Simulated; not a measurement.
Stability checks on a candidate for NiGe2Pt

It was reached by relaxing an invented guess, and it needn't be the stable form of this composition.

All numbers below come from DFT PBE, scalar-relativistic, plane waves, PAW. Cutoff 420 eV, Γ-centred 8×10×6 mesh (8-atom cell), Gaussian smearing of 0.10 eV, no spin polarisation.

```
CELL_PARAMETERS angstrom
5.51304 0.00000 0.00000
0.00000 3.65112 0.00000
-0.00518 0.00000 6.09942
ATOMIC_POSITIONS crystal
Ni 0.50407 0.75000 0.30579
Ni 0.49593 0.25000 0.69421
Ge 0.20846 0.75000 0.58447
Ge 0.79154 0.25000 0.41553
Ge 0.67324 0.75000 0.90909
Ge 0.32676 0.25000 0.09091
Pt 0.00014 0.75000 0.19765
Pt 0.99986 0.25000 0.80235
```

The zero of energy is the elements' standard structures at the same level; no fitted shifts are applied.

Q: These tests were run: energy against the elements; random kick, then relaxation without symmetry; phonons on a 1×2×1 q mesh. What do they show?

A:

```csv
test,result
energy against the elements,−0.39 eV/atom
"random kick, then relaxation without symmetry",returns
phonons on a 1×2×1 q mesh,no imaginary mode on the mesh
```

It fails none of these tests. Other phases of the system weren't compared here, so this isn't yet thermodynamic stability.

Spin–orbit coupling, which can matter for Pt, is left out. Trial moments died out on the coarse mesh, so the last step has no spin; another magnetic start might hold. The kick test ran on a coarse mesh. The run for the phonons used an 8×10×6 k mesh and Fermi–Dirac smearing of 0.15 eV.

Wall times, where recorded: PBE single point (8 atoms), 50 s; PBE cell relaxation (2 runs, 8 atoms), 3 min each; PBE phonon run, 27 min. They ran on 4 threads of Arm Neoverse V1. Launch command: `dft run input.yaml --threads 4 --pin off --max-ram 8192MiB --backend cpu --events-out ev --progress --plain --runs-dir out`. This isn't a like-for-like benchmark. The hosts were shared, and the program was a development build.
